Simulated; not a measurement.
These are results of DFT PBE, scalar-relativistic, plane waves, PAW, not measurements. Settings: cutoff 420 eV, Γ-centred meshes spaced at most about 0.3 Å⁻¹, and about 0.25 Å⁻¹ or finer for metals (2π included), Gaussian smearing. Spin is collinear in cells that carry moments; the others ran without spin or lost their moments.

Each guess is relaxed in cell and atoms at zero pressure, on a coarse mesh first where it starts far from rest and then on a converged one. The steps can't lower the symmetry of the start, but it can rise. Energies are static (0 K, no zero-point motion).

Two unrelaxed guesses for ZrCl₅:

A.

```cif
data_structure
_symmetry_space_group_name_H-M 'F-43m'
_symmetry_Int_Tables_number 216
_cell_length_a 8.9618
_cell_length_b 8.9618
_cell_length_c 8.9618
_cell_angle_alpha 90.000
_cell_angle_beta 90.000
_cell_angle_gamma 90.000
_cell_volume 719.75
loop_
_atom_site_label
_atom_site_type_symbol
_atom_site_symmetry_multiplicity
_atom_site_Wyckoff_symbol
_atom_site_fract_x
_atom_site_fract_y
_atom_site_fract_z
_atom_site_occupancy
Zr1 Zr 4 a 0.00000 0.00000 0.00000 1
Cl1 Cl 4 d 0.25000 0.25000 0.75000 1
Cl2 Cl 16 e 0.62500 0.12500 0.87500 1
```

B.

```cif
data_structure
_symmetry_space_group_name_H-M 'P6/mmm'
_symmetry_Int_Tables_number 191
_cell_length_a 5.0438
_cell_length_b 5.0438
_cell_length_c 8.8519
_cell_angle_alpha 90.000
_cell_angle_beta 90.000
_cell_angle_gamma 120.000
_cell_volume 195.02
loop_
_atom_site_label
_atom_site_type_symbol
_atom_site_symmetry_multiplicity
_atom_site_Wyckoff_symbol
_atom_site_fract_x
_atom_site_fract_y
_atom_site_fract_z
_atom_site_occupancy
Zr1 Zr 1 b 0.00000 0.00000 0.50000 1
Cl1 Cl 2 c 0.33333 0.66667 0.00000 1
Cl2 Cl 2 d 0.33333 0.66667 0.50000 1
Cl3 Cl 1 a 0.00000 0.00000 0.00000 1
```

Task: Which guess leads to the lower structure, and by how much?

Result: B ends lower, by 0.38 eV/atom. A: F-43m at 30.0 Å³/atom → F-43m at 20.6 Å³/atom; B: P6/mmm at 32.5 Å³/atom → P6/mmm at 22.0 Å³/atom. Counting Cl atoms around Zr (those within 1.25 times the shortest such distance or 1.15 times the sum of covalent radii, 1.27 where that leaves under three; a plus sign parts nearer from farther groups; the shortest distance is added where it exceeds 1.18 times the sum of covalent radii), the end of A has Zr 16 from 3.3 Å and the end of B has Zr 6+2. End of A. Conventional cell: a = 7.908 Å. Zr is surrounded by 16 Cl at 3.28–3.42 Å; around Cl on a site of symmetry -43m lie 12 Cl at 3.28 Å and 4 Zr at 3.42 Å; around Cl on a site of symmetry 3m lie 6 Cl at 2.79–2.80 Å, 3 Zr at 3.28 Å and 3 Cl at 3.28 Å. End of B. Conventional cell: a = 4.920 Å, c = 6.290 Å. Zr is surrounded by 6 Cl at 2.84 Å and 2 Cl at 3.15 Å; Cl on a site of symmetry -6m2 has 6 Cl at 2.84 Å and 2 Cl at 3.15 Å; Cl on a second site of symmetry -6m2 has 3 Cl at 2.84 Å, 3 Zr at 2.84 Å and 2 Cl at 3.15 Å; 1 more site not described.

Ends held by symmetry can be saddle points. Neither end is the lowest form computed: that has space group P-43m (No. 215) and lies 0.95 eV/atom below the better end. In F-43m an odd number of electrons in the primitive cell allows no gap without spin; a larger cell or a magnetic state could open one. A magnetic state wasn't ruled out in cells without spin, among them F-43m. The magnetic state reached may not be the lowest. Some candidate types were left out of the draw beforehand, so a known form may be missing.
